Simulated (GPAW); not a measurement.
Crystal: CrBr2.

```xyz
3
Lattice="0.0000 3.3075 3.3075 3.3075 0.0000 3.3075 3.3075 3.3075 0.0000" Properties=species:S:1:pos:R:3 pbc="T T T"
Cr    0.0000    0.0000    0.0000
Br    1.6538    1.6538    1.6538
Br    4.9613    4.9613    4.9613
```

Measurements of this composition are mostly on another form, of space group No. 12.

Alike in all runs: program GPAW 26.7.0; functional PBE; potentials or basis GPAW PAW data sets (gpaw-data 1.2.1); cutoff 600 eV; basis pw; k mesh 5 × 5 × 5; occupations gaussian, width 0.05 eV; hubbard terms Cr d U = 6 eV.

Starts and where they ended:

| start | free energy over the lowest (meV/atom) | net moment (μB) | site or absolute moments (μB) | gap |
| --- | --- | --- | --- | --- |
| collinear spin, ferromagnetic start of up to 1 μB; fixed moment 1 | 1326.4 | 1.00 | Cr +0.32; Br +0.17 | - |
| collinear spin, random start of up to 2.34 μB | 0.0 | -4.00 | Cr -3.97; Br +0.20 | none (metal or under the smearing width) |
| collinear spin, ferromagnetic start of up to 3 μB | 0.0 | 4.00 | Cr +3.97; Br -0.20 | none (metal or under the smearing width) |

Runs with fixed or held moments lie higher by the price of the constraint. A still lower state may exist.

Caveats: the total moment is fixed, so each spin has its own Fermi level (some runs).

Time and hardware: 3 timed runs behind this (PBE+U single point; inputs of 3 atoms) took 16 to 43 s of wall time each, on one thread of Intel Xeon 6975P-C (Granite Rapids). The hosts were shared with other jobs, which can slow a run.
